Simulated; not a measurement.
**Notes on NaLaS2**

```
CELL_PARAMETERS angstrom
4.01985 0.00000 0.00000
-2.00993 3.48129 0.00000
-2.00993 1.16043 7.15201
ATOMIC_POSITIONS crystal
La 0.50000 0.50000 0.50000
S 0.23370 0.76630 0.70110
S 0.76630 0.23370 0.29890
Na 0.00000 0.00000 0.00000
```

Method: PBE, no spin polarisation; PAW, plane waves to 420 eV, 7×7×7 Γ-centred mesh, fermi-dirac occupations (width 0.1 eV), atoms fixed.

Q: Metal or insulator? Give the gap.

A: The gap is 2.78 eV, indirect (the least direct gap found is 2.93 eV).

Q: Is the cell too large or too small?

A: The pressure is 8.9 GPa (compression positive), so with the atoms held at these fractions the cell would first expand; the forces are large, so a full relaxation may end otherwise. The principal stresses 4.0, 11.4, 11.4 GPa differ, so its shape would change too.

Q: Which element gives electrons and which takes them?

A: Bader charges in e: Na +0.86, La +1.76, S -1.31. In the mean La gives up most and S takes most.

Q: What is the character of the valence top and the conduction bottom?

A: Within 0.7 eV of the edges, the states project mainly on S p (85 %) below the gap and on La d (57 %) and La f (15 %) above it.

Q: Which atom feels the largest force, and which way?

A: The largest is on S2 (and as large on other atoms): 1.99 eV/Å, components (0.00, 0.00, 1.99). It makes 122° with the line to a nearest neighbour, La1 at 2.73 Å.

Origin: a known structure type with other elements, at an estimated volume, so it need not be a known compound. Caveats: atoms or cell far from equilibrium; f levels without a U or exact exchange are poorly placed.

The run behind this (4 atoms in its input) took 32 s on one thread (processor not recorded). The program was a development build.
